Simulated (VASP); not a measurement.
Runs of VASP 6.6.1 on WSeS. The cell holds a slab with vacuum, 3 atoms: a = 3.223 Å, b = 3.223 Å, c = 21.321 Å, α = 90.00°, β = 90.00°, γ = 120.00°. The cell was built by a generator and needn't be a form met in nature.

```tsv
task	level	spin	cell	cutoff (eV)	dipole correction	gap on the mesh (eV)	largest force (eV/Å)
band structure	PBE+D3(BJ)	SOC, no magnetisation	as given	520	yes	-	0.03
band structure	PBE+D3(BJ)	off	as given	520	yes	1.79	0.01
relaxation of cell and atoms	PBE+D3(BJ)	off	relaxed	600	-	1.79	-
band structure	r2SCAN	off	as given	520	yes	1.93	(a)
```

Alike in all rows: potentials or basis VASP PAW PBE potentials, release 64 (W_sv, S, Se); k mesh 12 × 12 × 1; smearing gaussian 0.03 eV.

Estimate the missing entries.

(a) 0.26.

Caveats: spin-orbit coupling is left out, which moves the levels of the heavy elements (some runs); the relaxation stopped at its first step, so nothing moved (some runs); the PAW data sets were made with another functional, which shifts forces and pressure a little (some runs).

A k mesh can miss the band edges, and rows without SOC leave out spin-orbit coupling on Se, W.

Wall time of the runs with 3 atoms in the input: PBE+D3(BJ) cell relaxation, 92 s; PBE+D3(BJ) band structure, 2.1 min; r2SCAN band structure, 6.4 min; PBE+D3(BJ) band structure with spin-orbit coupling, 12 min. They ran on one MPI rank of Intel Xeon 6975P-C (Granite Rapids). This isn't a like-for-like benchmark. The hosts were shared with other jobs.
